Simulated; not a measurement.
## Structures of Ti3W: which is lowest?

Plane-wave DFT with scalar-relativistic PAW potentials, cutoff 420 eV, Γ-centred meshes chosen by cell and gap, Gaussian smearing with energies taken to zero width. Every cell was relaxed (cell and atoms) in a run of its own, within the symmetry of its start. Functional: PBE.

Relaxed structures (starts from databases or built by putting these elements on another compound's sites):
A. I4/mmm, 4 atoms in the computed cell, a = 3.825 Å, c = 9.107 Å; sites (symmetry × multiplicity) Ti -4m2 × 4 + 4/mmm × 2, W 4/mmm × 2; start: built
B. P6_3/mmc, 8 atoms in the computed cell, a = 5.758 Å, c = 4.695 Å; sites (symmetry × multiplicity) Ti mm2 × 6, W -6m2 × 2; start: built
C. P6_3/mmc, 8 atoms in the computed cell, a = 4.665 Å, c = 7.573 Å; sites (symmetry × multiplicity) Ti -6m2 × 2 + 3m. × 4, W -6m2 × 2; start: built

Task: Rank them by energy. Could pressure change the order?

Result:
```csv
structure,group,E − E(lowest) (meV/atom),V (Å³/atom),gap on mesh (eV)
A,I4/mmm,0.0,16.65,0.00
B,P6_3/mmc,34,16.85,0.00
C,P6_3/mmc,100,17.84,0.00
```

A is lowest, 34 meV/atom under B. The lowest is also the densest of these, so pressure wouldn't bring one of the others in at first order. Other structures may lie lower than all of these, and vibrations aren't counted.

Spin-orbit coupling is left out, which matters for the bands of heavy elements.

Cost: 3 timed runs behind this (PBE cell relaxation; inputs of 4 to 8 atoms) took 94 s to 4.1 min of wall time each, on one thread of Arm Neoverse V1 or Arm Neoverse V2. Launch command: `dft run input.yaml --threads 1 --pin off --max-ram 2560MiB --backend cpu --events-out ev --progress --plain --runs-dir out`. The hosts were shared with other jobs. The program was a development build.
